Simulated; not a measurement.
An input:

```yaml
crystal:
  lattice:
    - [0.0, 2.3774557595, 2.3774557595]
    - [2.3774557595, 0.0, 2.3774557595]
    - [2.3774557595, 2.3774557595, 0.0]
  atoms:
    - { symbol: Ce, position: [0.0, 0.0, 0.0] }
hamiltonian:
  xc: pbe
  pseudopotentials:
    kind: paw
    paw:
      Ce: "pseudopotentials/Ce.paw"
basis:
  ecutwfc: 420
  fft_grid_basis: typed
kpoints:
  mp_grid: { grid: [11, 11, 11], shift: [0, 0, 0] }
magnetization:
  spin_polarized: false
scf:
  occupations: { method: gaussian, width: 0.3 }
  lower_state_search: "off"
output:
  stress: true
```

and its output:

```
band count auto-derived: 16 (N_el = 12.0; filled up to band 6; 10 by the electrons, moments and atoms)
Engine: dft, x86_64-unknown-linux-gnu
Pseudopotentials: kind: paw
Pseudopotential: Ce, paw, valence charge 12, recommended cutoff 420 eV (normal) 
Functional definition: PBE
  parameter kappa = 0.804
  parameter beta = 0.06672455060314922
  exchange = pbe_x(kappa = kappa, mu = beta*pi^2/3)
  correlation = pbe_c(beta = beta)
Crystal: 1 atoms, lattice volume = 26.876 Å³
Basis set: ecut = 420 eV, 531 PW (Γ)
Bands: 16, of which v1, the nominal top of the filled ones, is band 6 counted from 1 (5 counted from 0)
Symmetry: 48 space group operations
Space group: Fm-3m (ITA 225), of the structure as read, at distance tolerance 3.0e-5 Å
k-points: 56 of 1331
Non-local potential: Ce, projectors of the file, l = 0: 3, l = 1: 2, l = 2: 2, l = 3: 3
PAW form: soft (Blöchl's): semilocal exchange-correlation on the pseudo side does not see the compensation charge
PAW one-centre angular grid: Ce, 590 points (default); XC on 64 Gauss nodes
Initial density: superposition of atomic densities (neutral atoms: chi_scale 0, normalization atom), corrected by the library's trained network
Initial wavefunctions: pseudopotential atomic-orbital guess
Functional: x = pbe(κ = 0.804, μ = 0.2195149727645171), c = pbe(β = 0.06672455060314922)
SCF iter   1: F=—  HF=-6575.647726 eV  |F-HF|=—  |Δ(HF+E_count)|=         —  Δρ=6.96e-3  dr2=5.77e-3  ethr=1.77e-3  ⟨swp⟩=5.1  Hψ=4130  notcnv=0
SCF iter   2: F=—  HF=-6575.651671 eV  |F-HF|=—  |Δ(HF+E_count)|=   3.94e-3  Δρ=4.28e-3  dr2=2.48e-3  ethr=4.81e-5  ⟨swp⟩=1.1  Hψ=1353  notcnv=0
SCF iter   3: F=—  HF=-6575.653326 eV  |F-HF|=—  |Δ(HF+E_count)|=   1.66e-3  Δρ=4.22e-4  dr2=4.45e-5  ethr=2.07e-5  ⟨swp⟩=1.1  Hψ=905  notcnv=0
SCF iter   4: F=—  HF=-6575.653330 eV  |F-HF|=—  |Δ(HF+E_count)|=   3.85e-6  Δρ=3.75e-5  dr2=1.50e-7  ethr=3.70e-7  ⟨swp⟩=2.6  Hψ=1210  notcnv=0
iter 5 did not close the SCF: its close was put off for the readings that it lacked (scf_convergence_deferred on its scf_iter line)
SCF iter   5: F=-6575.653330 eV  HF=-6575.653330 eV  |F-HF|=5.97e-8  |Δ(HF+E_count)|=   1.76e-7  Δρ=1.76e-5  dr2=5.79e-8  ethr=1.25e-9  ⟨swp⟩=2.1  Hψ=1425  notcnv=0
SCF iter   6: F=-6575.653330 eV  HF=-6575.653330 eV  |F-HF|=5.17e-9  |Δ(HF+E_count)|=   8.69e-9  Δρ=5.78e-6  dr2=7.25e-9  ethr=4.82e-10  ⟨swp⟩=3.1  Hψ=2851  notcnv=0
SCF 1 converged in 6 iterations: F = -6575.653330 eV  dr2 = 7.25e-9
SCF converged after 6 iterations
Free energy (F): -6575.653330 eV
Harris-Foulkes:  -6575.653330 eV  (|F-HF|=5.17e-9)
Internal energy: -6575.522611 eV  (E = F + TS)
E sigma→0 (E₀):  -6575.587971 eV
Entropy (-TS):   -0.130719 eV (-130.719 meV/atom)
Fermi energy:    16.101926 eV
--- Per-component energies (eV) ---
  E_band       = 18.111116
  E_kinetic    = 373.568415
  E_local      = -310.768860  (includes V_loc(G=0)·N_el)
  E_nonlocal   = -40.848799
  E_hartree    = 105.037242
  E_xc         = -224.059354
  E_vxc        = -249.091203  (∫ρ·V_xc dr)
  E_paw        = -5478.754847  (= ΣΔE_a)
  E_vpaw       = 35.175763  (= ΣTr[D̂ρ^β])
  E_aug_tail   = 0.000000  (compensation charges beyond the density's cutoff)
  E_ewald      = -999.696408
  E_smearing   = -0.130719  (= −TS)
  E_closure    = -0.000000  (closes the sum)
  Σ components = -6575.653330   (vs F -6575.653330, Δ=0.00e0)
--- Stress (GPa, compression-positive) ---
        0.171888       0.000000       0.000000
       -0.000000       0.171888       0.000000
        0.000000      -0.000000       0.171888
  P = ⅓ Tr σ = 0.1719 GPa (1.719 kbar)
```

Launched by

```sh
dft run input.yaml --threads 1 --pin off --max-ram 3584MiB --backend cpu --events-out ev --progress --plain --runs-dir out
```

On 1 thread of Intel(R) Xeon(R) Platinum 8259CL CPU @ 2.50GHz (Skylake/Cascade Lake) (shared host) this took about 1.9 s of wall time and 1.9 s of CPU time.

With an open f shell the SCF can settle in more than one state.
